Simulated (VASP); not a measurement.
A run of VASP 6.6.1 is set up as follows.

The input INCAR:

```
SYSTEM = Sc
PREC = Accurate
ENCUT = 520
EDIFF = 1E-7
ISMEAR = 1
SIGMA = 0.1
LREAL = .FALSE.
LASPH = .TRUE.
NELM = 60
ALGO = Normal
ISIF = 2
LWAVE = .FALSE.
LCHARG = .FALSE.
GGA = PE
IVDW = 12
KPAR = 4
```

KPOINTS

```
regular mesh
0
G
  16 16 3
  0 0 0
```

File POSCAR:

```
Sc                                      
1.0
    3.3185146300      0.0000000000      0.0000000000
   -1.6592573100      2.8739180000      0.0000000000
    0.0000000000      0.0000000000     31.2725253806
  Sc            
    12
Direct
     1.0000000000000000    0.0000000000000000    0.0006286235917204
     0.3333330000000032    0.6666669999999968    0.0840649101186867
     0.0000000000000000    0.0000000000000000    0.1659350898813133
     0.3333330000000032    0.6666669999999968    0.2493713764082796
     0.6666669999999968    0.3333330000000032    0.3339619535917225
     0.0000000000000000    0.0000000000000000    0.4173982501186826
     0.6666669999999968    0.3333330000000032    0.4992684198813153
     1.0000000000000000    1.0000000000000000    0.5827047064082816
     0.3333330000000032    0.6666669999999968    0.6672952935917184
     0.6666669999999968    0.3333330000000032    0.7507315801186846
     0.3333330000000032    0.6666669999999968    0.8326017498813175
     0.6666669999999968    0.3333330000000032    0.9160380464082775
```

Potentials or basis: VASP PAW PBE potentials, release 64 (Sc_sv).

Launch:

```bash
$ cat potpaw_PBE.64/Sc_sv/POTCAR > POTCAR
$ mpirun -np 4 vasp_std > vasp.out
```

(1) What does it give for the pressure?

(2) Estimate the dispersion energy per atom.

(3) Estimate the band gap on the k mesh.

Results:

(1) -3.0 GPa.

(2) -0.385 eV.

(3) none (metal or under the smearing width).

The PBE+D3(BJ) single point behind this (12 atoms in its input) took 8.4 min (wall time) on 4 MPI ranks of Intel Xeon 6975P-C (Granite Rapids). The host was shared, so the time is rough.
